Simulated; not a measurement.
## Li: pressure against volume scale

All results are calculated. Periodic Kohn-Sham DFT of a crystal at fixed atoms, scaled to volume_scale times the given cell; pressure positive in compression, energy less spherical unpolarised free atoms, largest_vzz the field gradient of largest size among the nuclei.

The cell before it is scaled or strained (space group P6_3/mmc, No. 194):
```
CELL_PARAMETERS angstrom
3.05440 0.00000 0.00000
-1.52720 2.64520 0.00000
0.00000 0.00000 4.99520
ATOMIC_POSITIONS crystal
Li 0.33333 0.66667 0.25000
Li 0.66667 0.33333 0.75000
```

Settings of every row: method frozen-core PAW; functional PBE; relativity scalar; k mesh 16x16x9; filling fermi-dirac; smearing width 0.05 eV; wave cutoff 420 eV; paw set soft_2.

Atom start moment: 0 on all atoms.

Limits: the cell comes from a prototype or a list of computed structures and needn't be the stable phase.

```
row  volume scale  V (Å³/atom)  pressure (GPa)
  1        0.9405       18.979           0.968
  2          0.97       19.574           0.468
  3             1        20.18           0.022
  4          1.03       20.785               ?
  5          1.06        21.39          -0.715
```

Question: what pressure should row 4 give?

Worked fit of pressure. Take u = (V_r/V)^(2/3) − 1 with V_r = 19.877 Å³ an atom, which is twice the finite (Eulerian) strain; such expansions in the strain, on which the Birch-Murnaghan equation of state is built, carry the rest volume and the bulk modulus. The shown rows have u = 0.0313, 0.01029, -0.01004, -0.04773. Least squares give pressure = 0.2379 + 21.988 × u + 42.43 × u² GPa; a straight line predicts inner rows, each left out in turn, worse (root mean square 0.041 against 0.0014 GPa). The rows lie off it by 0.000, -0.001, 0.001, 0.000. The pressure vanishes at u = -0.0111, or V = 20.21 Å³ an atom, and there the bulk modulus at fixed shape and fractions is B = −V dP/dV = (2/3)(1 + u) dP/du = 13.9 GPa. Letting shape and atoms relax would as a rule lower it, by much in layered, chain or molecular crystals. The withheld row has u = -0.02934, so the fit gives 0.2379 + 21.988 × (-0.02934) + 42.43 × (-0.02934)² = -0.371 GPa.

The calculation gave -0.37 GPa. The fit lies 0.001 GPa (0.059 % of the column's range) below it, one unit of the last digit.

Time and hardware: 5 timed runs behind this (inputs of 2 atoms) took 1.5 to 84 s of wall time each (median 2.1 s), on one thread of AMD EPYC 9R14 (Zen 4). Launch command: `dft run input.yaml --threads 1 --pin off --max-ram 2048MiB --backend cpu --events-out ev --progress --plain --runs-dir out`. The hosts were shared, so the times are rough. The program was a development build.
